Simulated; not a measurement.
The calculation used DFT PBE, scalar-relativistic, plane waves, PAW. Settings: cutoff 420 eV, Γ-centred meshes spaced at most about 0.3 Å⁻¹, and about 0.25 Å⁻¹ or finer for metals (2π included), Gaussian smearing. No spin polarisation.

These are static total energies at zero pressure.

Two relaxed structures of MoW₂:

A.

Space group Immm (No. 71). a = 2.672 Å, b = 4.594 Å, c = 8.007 Å, α = 90.00°, β = 90.00°, γ = 90.00°
```json
{"atom": "Mo", "site": "2a", "symmetry": "mmm", "x": "0.0000", "y": "0.0000", "z": "0.0000"}
{"atom": "W", "site": "4i", "symmetry": "mm2", "x": "0.0000", "y": "0.0000", "z": "0.6680"}
```

B.

Space group P-3m1 (No. 164). a = 4.491 Å, b = 4.491 Å, c = 2.751 Å, α = 90.00°, β = 90.00°, γ = 120.00°
| atom | site | symmetry | x | y | z |
| --- | --- | --- | --- | --- | --- |
| Mo | 1b | -3m. | 0.0000 | 0.0000 | 0.5000 |
| W | 2d | 3m. | 0.3333 | 0.6667 | 0.8313 |

Task: Which is lower in energy, and by how much?

Result: B is lower, by 0.37 eV/atom. A has Mo and W ordered on fcc sites, space group Immm (No. 71), 16.4 Å³/atom and no gap on its mesh; B has Mo and W ordered on bcc sites, space group P-3m1 (No. 164), 16.0 Å³/atom and no gap. Counting all near atoms (those within 1.25 times the shortest distance at each site; a plus sign parts nearer from farther groups), A has Mo 4+8, W 4+8 and B has Mo 8+6, W 8+6. Both come from invented guesses. Shaken at random and relaxed again, A falls into B, 0.37 eV/atom lower, so it is a saddle point or a shallow minimum. Checks on B: no imaginary mode on a 2×2×4 q mesh.

Spin–orbit coupling, which can matter for W, is left out. Cells without such a test can be saddle points.
